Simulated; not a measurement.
Relaxing an invented B4N structure

Level of theory: DFT PBE, scalar-relativistic, plane waves, PAW. Cutoff 420 eV, Gaussian smearing, Γ-centred meshes. Cell and atoms relax first on a coarse mesh and then on a finer one. In between, the cell is made exact in the group found at 0.06 Å. In metals the finer mesh still leaves noise of several meV/atom or more. The steps can't lower the symmetry of their start. No spin polarisation in the relaxation; trial moments died out in a coarse test.

Recipe of this trial structure of B4N: 4-, 5-connected net, elements by coordination (C2/m, No. 12). Lengths were set from tabulated atomic sizes, so they are only a guess.

```
B N
1.0
     2.08286   -1.47348    0.00000
     2.08286    1.47348    0.00000
    -1.08207    0.00000    3.16832
B N
4 1
Direct
  0.15750 0.15750 0.65500
  0.84250 0.84250 0.34500
  0.66370 0.66370 0.67500
  0.33630 0.33630 0.32500
  0.50000 0.50000 0.00000
```

The zero of energy is the elements' standard structures at the same level (N₂ as a molecule); no fitted shifts are applied.

Question: Which structure results?

Answer: The symmetry goes from C2/m (No. 12) to R-3m (No. 166). The volume per atom grows by 106.9 %, from 3.9 to 8.0 Å³. The shortest distance goes from 1.39 Å (B–B) to 1.33 Å (B–N). The energy falls by about 3.7 eV/atom (the start's value is from the coarse mesh). The end is written in a standard setting, so origin, axes and order of atoms can differ from the start's. Conventional cell: a = 2.955 Å, c = 15.954 Å. Around B on its first site lie 1 B at 1.62 Å, 3 B at 1.80 Å and 3 B at 2.00 Å; around B on its second site lie 1 N at 1.33 Å, 1 B at 1.62 Å and 3 B at 2.00 Å; N is surrounded by 2 B at 1.33 Å.

```
B N
1.0
     1.47772    0.85316    5.31815
    -1.47772    0.85316    5.31815
     0.00000   -1.70633    5.31815
B N
4 1
Direct
  0.18470 0.18470 0.18470
  0.81530 0.81530 0.81530
  0.91684 0.91684 0.91684
  0.08316 0.08316 0.08316
  0.00000 0.00000 0.00000
```

Question: How does it come out in energy, and is it a metal?

Answer: The energy over the elements is +0.10 eV/atom. The gap on the 12×12×12 mesh of the 5-atom cell is 0 eV (a metal).

It can't be a ground state, since the elements alone are lower.

The last run used Gaussian smearing of 0.10 eV. A structure relaxed within its symmetry needn't be a true minimum.

Wall time of the runs with 5 atoms in the input, where recorded: PBE single point (3 runs), 2.8 to 10 s each; PBE cell relaxation (2 runs), 50 s to 3.9 min each. They ran on one thread of Arm Neoverse V1. Launch command: `dft run input.yaml --threads 1 --pin off --max-ram 2560MiB --backend cpu --events-out ev --progress --plain --runs-dir out`. The times give a sense of scale, and aren't a controlled comparison. The hosts were shared with other jobs. The program was a development build.
